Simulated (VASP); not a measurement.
# P: relaxation of the atoms

P, sheet, 4 atoms in the cell. PBE; PAW potentials P (PBE set).

What the run is for: geometry.

## Input

INCAR:
```
SYSTEM = P
  GGA = PE
  LDIPOL = .TRUE.
  IDIPOL = 3
  DIPOL = 0.5 0.5 0.500
  ISMEAR = 0
  SIGMA = 0.03
  LWAVE = .FALSE.
  LCHARG = .FALSE.
  ISIF = 0
  NSW = 120
  PREC = Accurate
  LASPH = .TRUE.
  LREAL = .FALSE.
  ALGO = Normal
  EDIFF = 1E-7
  NELM = 120
  GGA_COMPAT = .FALSE.
  IBRION = 2
  EDIFFG = -0.002
  NELMIN = 4
  ENCUT = 510
  EFERMI = MIDGAP
  NELMDL = -8
```

KPOINTS:
```
Automatic mesh
0
Gamma
  5 7 1
  0 0 0
```

POSCAR:
```
P
1.0
    4.5436355900      0.0000000000      0.0000000000
    0.0000000000     -3.2954862482      0.0000000000
    0.0000000000      0.0000000000    -18.0954456430
P
4
Direct
   -0.0083850000     -0.0037850000      0.4429050000
    0.1736300000      0.0116790000      0.5574870000
    0.6704870000      0.4886490000      0.4417870000
    0.4979230000      0.4947280000      0.5585740000
```

Commands:
```
cat potpaw_PBE.64/P/POTCAR > POTCAR
mpirun -np 1 vasp_std > vasp.out
```

## Result

- Ionic steps: 13
- SCF steps in all: 93

Ionic steps:

| Step | Energy (eV) | Largest force (eV/A) | SCF steps |
|---|---|---|---|
| 1 | -21.42445 | 0.7673 | 26 |
| 2 | -21.45611 | 0.1221 | 14 |
| 3 | -21.45611 | 0.1261 | 4 |
| 4 | -21.45753 | 0.0698 | 6 |
| 5 | -21.45787 | 0.0771 | 6 |
| 6 | -21.45858 | 0.0360 | 6 |
| 7 | -21.45875 | 0.0429 | 5 |
| 8 | -21.45891 | 0.0104 | 6 |
| 9 | -21.45892 | 0.0095 | 4 |
| 10 | -21.45892 | 0.0094 | 4 |
| 11 | -21.45893 | 0.0062 | 4 |
| 12 | -21.45893 | 0.0090 | 4 |
| 13 | -21.45893 | 0.0016 | 4 |

VASP 6.6.1 took 177 s on 1 core (Intel Xeon 6975P-C (Granite Rapids)), a shared host.
